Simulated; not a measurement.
Two free-standing sheets computed with a plane-wave code: Sc2CCl2 (MXene monolayer, relaxed with r2SCAN, a = 3.438 Å); ZrS2 (2H monolayer, relaxed with r2SCAN, a = 3.578 Å). These are one-electron levels of isolated sheets against the vacuum level; interface dipoles and quasiparticle corrections are left out. All cells are spin-unpolarised, without nuclear motion, and some may be hypothetical.

| level | Sc2CCl2 valence top (eV) | Sc2CCl2 conduction bottom (eV) | ZrS2 valence top (eV) | ZrS2 conduction bottom (eV) |
| --- | --- | --- | --- | --- |
| PBE | -5.94 | -5.06 | -6.84 | -5.87 |
| r2SCAN | -6.16 | -4.98 | -7.16 | -5.89 |
| HSE06 | -6.42 | -4.71 | -7.55 | -5.75 |
| PBE0 | -6.78 | -4.37 | -7.93 | -5.41 |

Problem. Work out the band offsets of the pair with HSE06.

Solution. Valence offset: -6.42 − (-7.55) = 1.13 eV, with Sc2CCl2 on top. Conduction offset: |-4.71 − (-5.75)| = 1.04 eV, with ZrS2 lower.

Problem. Which type of alignment is that, and where do carriers collect?

Solution. Type II: holes collect in Sc2CCl2 and electrons in ZrS2, across an interlayer gap of -5.75 − (-6.42) = 0.67 eV. All levels in the table give this type.

Problem. What is the lattice mismatch?

Solution. (3.578 − 3.438)/3.438 = +4.1 %, so a stack forms a moiré pattern or strains both layers.

Problem. Do the edges of Sc2CCl2 straddle the water redox levels at pH 0, −4.44 and −5.67 eV?

Solution. The conduction bottom, -4.71 eV, lies 0.27 eV below H⁺/H₂, and the valence top, -6.42 eV, 0.75 eV below O₂/H₂O: no.

Where an edge lies off the special points, it is a point of the mesh or the k point where a search put PBE's edge or least direct gap, reused for the other functionals, whose own edges may lie a little apart; PBE's own value is read along its path and can be a few hundredths of an eV high.

The meshes of the hybrids are coarse, so their gaps aren't converged to the digits shown.

Cost: 12 timed runs behind this (inputs of 3 to 5 atoms) took 6.1 s to 2.4 min of wall time each (median 23 s), on 2 to 4 threads of AMD EPYC 7R13 (Zen 3) or Arm Neoverse V1, plus one NVIDIA H100 GPU for 4 of the runs. Among them: PBE band structure (2 runs), 6.1 to 6.2 s each on 2 to 4 threads; HSE06 single point (2 runs), 36 s to 2.4 min each on 2 to 4 threads, plus one NVIDIA H100 GPU for one of the runs. Each time covers all that its run computed. The hosts were shared with other jobs. The program was a development build.
